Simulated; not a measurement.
The calculation used an electronic-structure code, DFT PBE, scalar-relativistic, plane waves, PAW. Settings: cutoff 420 eV, Γ-centred meshes spaced at most about 0.3 Å⁻¹, and about 0.25 Å⁻¹ or finer for metals (2π included), Gaussian smearing. No spin polarisation.

Temperature and zero-point effects are left out.

Compare these two cells of GaSe5, each relaxed at this level.

A.

```yaml
crystal:
  lattice:
    - [4.80648, 0.00000, 0.00000]
    - [-2.40324, 4.16253, 0.00000]
    - [0.00000, 0.00000, 12.35412]
  atoms:
    - { symbol: Ga, position: [0.00000, 0.00000, 0.00000] }
    - { symbol: Se, position: [0.33333, 0.66667, 0.50000] }
    - { symbol: Se, position: [0.66667, 0.33333, 0.50000] }
    - { symbol: Se, position: [0.00000, 0.00000, 0.50000] }
    - { symbol: Se, position: [0.00000, 0.00000, 0.82192] }
    - { symbol: Se, position: [0.00000, 0.00000, 0.17808] }
```

B.

```yaml
crystal:
  lattice:
    - [3.71830, 0.00000, 0.00000]
    - [-1.85915, 3.22015, 0.00000]
    - [0.00000, 0.00000, 11.26394]
  atoms:
    - { symbol: Ga, position: [0.00000, 0.00000, 0.00000] }
    - { symbol: Se, position: [0.66667, 0.33333, 0.86027] }
    - { symbol: Se, position: [0.00000, 0.00000, 0.65679] }
    - { symbol: Se, position: [0.66667, 0.33333, 0.50000] }
    - { symbol: Se, position: [0.00000, 0.00000, 0.34321] }
    - { symbol: Se, position: [0.66667, 0.33333, 0.13973] }
```

Task: Which is lower in energy, and by how much?

Result: B is lower, by 0.36 eV/atom. A has space group P6/mmm (No. 191), 41.2 Å³/atom and no gap on its mesh; B has space group P-6m2 (No. 187), 22.5 Å³/atom and no gap. Counting Se atoms around Ga (those within 1.25 times the shortest such distance or 1.15 times the sum of covalent radii, 1.27 where that leaves under three), A has Ga 2 and B has Ga 6. Even the lower one lies +0.14 eV/atom against the reference forms of the elements (uncorrected), so neither is stable at this level. Both come from invented guesses.

No dispersion correction is applied, so the spacing and binding between layers, chains or molecules are poorly described (P6/mmm, P-6m2), and this can change margins and order among such cells. In P6/mmm, P-6m2 an odd number of electrons in the primitive cell allows no gap without spin; a larger cell or a magnetic state could open one. Cells relaxed within their symmetry can be saddle points.
